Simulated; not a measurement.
An input:

```yaml
crystal:
  lattice:
    - [3.9364726266, 0.0, 0.0]
    - [-1.9682363133, 3.4090852959, 0.0]
    - [0.0, 0.0, 6.474363103]
  atoms:
    - { symbol: Ca, position: [0.3333333333, 0.6666666667, 0.25] }
    - { symbol: Ca, position: [0.6666666667, 0.3333333333, 0.75] }
hamiltonian:
  xc: r2scan
  pseudopotentials:
    kind: paw
    paw:
      Ca: "pseudopotentials/Ca.paw"
basis:
  ecutwfc: 500
  fft_grid_basis: typed
kpoints:
  mp_grid: { grid: [15, 15, 8], shift: [0, 0, 0] }
magnetization:
  spin_polarized: false
scf:
  occupations: { method: fermi_dirac, width: 0.1 }
```

and its output:

```
Engine: dft, x86_64-unknown-linux-gnu
Pseudopotentials: kind: paw
Pseudopotential: Ca, paw, valence charge 10, recommended cutoff 500 eV (meta_gga) 
Functional definition: r2SCAN
  parameter k0 = 0.174
  parameter k1 = 0.065
  parameter a1 = 4.9479
  exchange = r2scan_x(k0 = k0, k1 = k1, a1 = a1)
  correlation = r2scan_c
Crystal: 2 atoms, lattice volume = 86.884 Å³
Basis set: ecut = 500 eV, 2213 PW (Γ), exchange–correlation on 120×120×192 points (64 copies of the dense FFT grid, shifted against one another)
Bands: 14, of which v1, the nominal top of the filled ones, is band 10 counted from 1 (9 counted from 0)
Symmetry: 24 space group operations
Space group: P63/mmc (ITA 194), of the structure as read, at distance tolerance 4.4e-5 Å
k-points: 135 of 1800
Non-local potential: Ca, projectors of the file, l = 0: 3, l = 1: 2, l = 2: 2
PAW form: soft (Blöchl's): semilocal exchange-correlation on the pseudo side does not see the compensation charge
PAW frozen core: Ca, regenerated for the run's functional (the file was generated under x = pbe(κ = 0.804, μ = 0.2195149727645171), c = pbe(β = 0.06672455060314922))
PAW one-centre angular grid: Ca, 302 points (default); XC on 160 Gauss nodes
Initial density: superposition of atomic densities (neutral atoms: chi_scale 0, normalization atom), corrected by the library's trained network
Initial wavefunctions: pseudopotential atomic-orbital guess
Functional: x = r2scan, c = r2scan; τ floored in thin density (d = 2e-4 eV/Å³)
SCF iter   1: F=—  HF=-3643.340309 eV  |F-HF|=—  |Δ(HF+E_count)|=         —  Δρ=4.52e-3  dr2=2.05e-2  dr2_τ=2.15e-3  ethr=1.77e-3  ⟨swp⟩=7.5  Hψ=28007  notcnv=0
automatic band count: the SCF goes on with 18 bands, as 14 were too few: the levels above may hold too much charge
SCF iter   2: F=—  HF=-3643.373730 eV  |F-HF|=—  |Δ(HF+E_count)|=   3.34e-2  Δρ=2.44e-3  dr2=7.64e-3  dr2_τ=1.25e-4  ethr=1.02e-4  ⟨swp⟩=2.8  Hψ=5562  notcnv=0  defer=3
SCF iter   3: F=—  HF=-3643.372734 eV  |F-HF|=—  |Δ(HF+E_count)|=   9.96e-4  Δρ=6.55e-4  dr2=8.20e-4  dr2_τ=2.83e-5  ethr=3.82e-5  ⟨swp⟩=3.0  Hψ=4562  notcnv=0  defer=3
SCF iter   4: F=—  HF=-3643.372648 eV  |F-HF|=—  |Δ(HF+E_count)|=   8.53e-5  Δρ=1.25e-4  dr2=7.26e-6  dr2_τ=1.80e-6  ethr=4.10e-6  ⟨swp⟩=2.8  Hψ=3959  notcnv=0  defer=3
SCF iter   5: F=—  HF=-3643.372656 eV  |F-HF|=—  |Δ(HF+E_count)|=   7.99e-6  Δρ=1.82e-5  dr2=2.43e-7  dr2_τ=5.18e-8  ethr=3.63e-8  ⟨swp⟩=2.0  Hψ=3897  notcnv=0  defer=3
SCF iter   6: F=-3643.372657 eV  HF=-3643.372657 eV  |F-HF|=3.83e-9  |Δ(HF+E_count)|=   5.54e-7  Δρ=4.19e-6  dr2=1.81e-8  dr2_τ=1.09e-9  ethr=5.00e-10  ⟨swp⟩=2.0  Hψ=4362  notcnv=0
SCF 1 converged in 6 iterations: F = -3643.372657 eV  dr2 = 1.81e-8
SCF converged after 6 iterations
Free energy (F): -3643.372657 eV
Harris-Foulkes:  -3643.372657 eV  (|F-HF|=3.83e-9)
Internal energy: -3643.294193 eV  (E = F + TS)
E sigma→0 (E₀):  -3643.333425 eV
Entropy (-TS):   -0.078464 eV (-39.232 meV/atom)
Fermi energy:    4.819314 eV
--- Per-component energies (eV) ---
  E_band       = -372.579497
  E_kinetic    = 549.748379
  E_local      = -1710.632015  (includes V_loc(G=0)·N_el)
  E_nonlocal   = 126.265903
  E_hartree    = 571.677482
  E_xc         = -269.532605
  E_vxc        = -382.188335  (∫ρ·V_xc dr)
  E_paw        = -1727.333655  (= ΣΔE_a)
  E_vpaw       = -122.289904  (= ΣTr[D̂ρ^β])
  E_aug_tail   = -0.000008  (compensation charges beyond the density's cutoff)
  E_vtau       = 23.162540  (kinetic-family band-sum trace: ∫τ·v_τ [+ j·A + Jᵃ·Aᵃ] dr)
  E_ewald      = -1183.046343
  E_core_change = -0.441331  (= ΣΔE_core)
  E_smearing   = -0.078464  (= −TS)
  E_closure    = -0.000000  (closes the sum)
  Σ components = -3643.372657   (vs F -3643.372657, Δ=0.00e0)
```

Command:

```sh
dft run input.yaml --threads 1 --pin off --max-ram 3584MiB --backend cpu --events-out ev --progress --plain --runs-dir out
```

On 1 thread of Intel(R) Xeon(R) Platinum 8259CL CPU @ 2.50GHz (Skylake/Cascade Lake) (shared host) this took about 28 s of wall time and 28 s of CPU time.
